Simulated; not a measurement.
# LuPO4: the cost of one run

Program: an electronic-structure code. Level of theory: DFT PBE, plane waves, PAW, scalar-relativistic, no spin polarisation. These are calculated values, not measurements.

### Step 1. Starting point

The cell holds 12 atoms (Lu2O8P2): a = 5.643 Å, b = 5.652 Å, c = 15.577 Å, α = 90.00°, β = 90.00°, γ = 105.92°.

Structure file:

```
Lu P O
1.0
     5.64278    0.00000    0.00000
    -1.55061    5.43505    0.00000
     0.00000    0.00000   15.57707
Lu P O
2 2 8
Direct
  0.69198 0.80729 0.03906
  0.87812 0.64485 0.24681
  0.07694 0.40253 0.10258
  0.48131 0.02252 0.18114
  0.32411 0.51423 0.05930
  0.45631 0.05826 0.08511
  0.98582 0.16017 0.06450
  0.66228 0.86413 0.19076
  0.22537 0.91292 0.22188
  0.92085 0.57615 0.09677
  0.59389 0.26777 0.22318
  0.12719 0.38371 0.20184
```

### Step 2. The run

input.yaml reads:

```yaml
crystal:
  lattice:
    - [5.642775, 0.0, 0.0]
    - [-1.550607, 5.435053, 0.0]
    - [0.0, 0.0, 15.577066]
  atoms:
    - { symbol: Lu, position: [0.691984, 0.807288, 0.039059] }
    - { symbol: Lu, position: [0.878122, 0.644854, 0.246813] }
    - { symbol: P, position: [0.076939, 0.402526, 0.102579] }
    - { symbol: P, position: [0.481308, 0.022523, 0.181139] }
    - { symbol: O, position: [0.324107, 0.51423, 0.059296] }
    - { symbol: O, position: [0.456311, 0.058261, 0.085106] }
    - { symbol: O, position: [0.985825, 0.160172, 0.064503] }
    - { symbol: O, position: [0.66228, 0.864125, 0.190756] }
    - { symbol: O, position: [0.225366, 0.912918, 0.221878] }
    - { symbol: O, position: [0.92085, 0.576155, 0.096775] }
    - { symbol: O, position: [0.593893, 0.267772, 0.223184] }
    - { symbol: O, position: [0.127186, 0.383712, 0.201845] }
kpoints:
  mp_grid: { grid: [3, 3, 1] }
magnetization:
  spin_polarized: false
scf:
  occupations: { method: fermi_dirac, width: 0.05 }
  eigensolver: { kind: davidson }
hamiltonian:
  pseudopotentials: { kind: paw }
  xc: pbe
basis:
  ecutwfc: 420
md:
  timestep: 1.0
  n_steps: 20
  ensemble: nvt_langevin
  temperature: 1200.0
  initial_velocities: maxwell_boltzmann
  seed: 716285
```

Command:

```sh
dft run input.yaml --threads 2 --pin off --max-ram 2560MiB --backend cpu --events-out ev --progress --plain --runs-dir out
```

What time and memory should one allow on 2 threads of Arm Neoverse V1, shared host?

About 3.6 min, with a peak of 0.81 GiB.
